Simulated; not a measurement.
The calculation used DFT PBE, scalar-relativistic, plane waves, PAW. Settings: cutoff 420 eV, Γ-centred meshes spaced at most about 0.3 Å⁻¹, and about 0.25 Å⁻¹ or finer for metals (2π included), Gaussian smearing. Spin is collinear in cells that carry moments; the others ran without spin or lost their moments.

Each guess is relaxed in cell and atoms at zero pressure, on a coarse mesh first where it starts far from rest and then on a converged one. The steps can't lower the symmetry of the start, but it can rise. Energies are static (0 K, no zero-point motion).

Two unrelaxed guesses for TiAl5:

A.

```xyz
6
Lattice="-2.7724 2.7724 3.1560 2.7724 -2.7724 3.1560 2.7724 2.7724 -3.1560" Properties=species:S:1:pos:R:3 pbc="T T T"
Ti    0.0000    0.0000    3.1560
Al    1.3862    1.3862    1.5780
Al    1.3862    1.3862   -1.5780
Al   -1.3862    1.3862    1.5780
Al    1.3862   -1.3862    1.5780
Al    0.0000    0.0000    0.0000
```

B.

```xyz
6
Lattice="5.0291 0.0000 0.0000 -2.5145 4.3553 0.0000 0.0000 0.0000 4.0873" Properties=species:S:1:pos:R:3 pbc="T T T"
Ti    0.0000    0.0000    0.0000
Al   -1.2573    2.1777    2.0437
Al    0.0000    2.9036    0.0000
Al    2.5146    1.4518    0.0000
Al    2.5145    0.0000    2.0437
Al    1.2573    2.1777    2.0437
```

Question: Which guess leads to the lower structure, and by how much?

Answer: A ends lower, by 228 meV/atom. A: I4/mmm at 16.2 Å³/atom → I4/mmm at 19.8 Å³/atom; B: P6/mmm at 14.9 Å³/atom → P6/mmm (CaCu5 type) at 17.5 Å³/atom. Counting all near atoms (those within 1.25 times the shortest distance at each site; a plus sign parts nearer from farther groups; a slash parts the counts of unlike sites), the end of A has Ti 10, Al 10/6+4 and the end of B has Ti 6+12, Al 8/6+6. End of A. Conventional cell: a = 6.589 Å, c = 5.481 Å. Ti has 10 Al at 2.70–2.74 Å; around Al on a site of symmetry 2/m lie 2 Ti at 2.70 Å, 4 Al at 2.70–2.74 Å and 4 Al at 3.29 Å; Al on a site of symmetry 4/mmm is surrounded by 8 Al at 2.70 Å and 2 Ti at 2.74 Å. End of B. Conventional cell: a = 5.193 Å, c = 4.493 Å. Around Al on a site of symmetry mmm lie 8 Al at 2.60–2.70 Å and 4 Ti at 3.43 Å; around Al on a site of symmetry -6m2 lie 6 Al at 2.70 Å, 3 Al at 3.00 Å and 3 Ti at 3.00 Å; Ti is surrounded by 6 Al at 3.00 Å and 12 Al at 3.43 Å.

Ends held by symmetry can be saddle points. The magnetic state reached may not be the lowest. Some types were kept out of the candidates beforehand, so the set may lack a known form.
